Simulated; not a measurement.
# Relaxing tungsten (dhcp)

Method: DFT, BLYP, plane waves (420 eV) with PAW, scalar-relativistic. (PAW data from PBE, frozen cores regenerated.)

k-point mesh 13×13×4, Fermi-Dirac smearing 0.1 eV, no spin polarisation. Cell and atoms relax.

Starting structure:

```
W
1.0
     2.81941    0.00000    0.00000
    -1.40970    2.44168    0.00000
     0.00000    0.00000    9.20818
W
4
Direct
  0.00000 0.00000 0.00000
  0.00000 0.00000 0.50000
  0.33333 0.66667 0.25000
  0.66667 0.33333 0.75000
```

**Question.** What cell does the relaxation end in?

**Answer.** P6_3/mmc with a = 2.812 Å, c = 9.983 Å (c/a = 3.550); 17.09 Å³ per atom against 15.85 at the start (7.8 %).

**Question.** How much energy does the relaxation gain?

**Answer.** 111.3 meV per atom.

Time and hardware: the BLYP relaxation behind this (4 atoms in its input) needed 21 s on 2 threads (processor not recorded). The program was a development build.
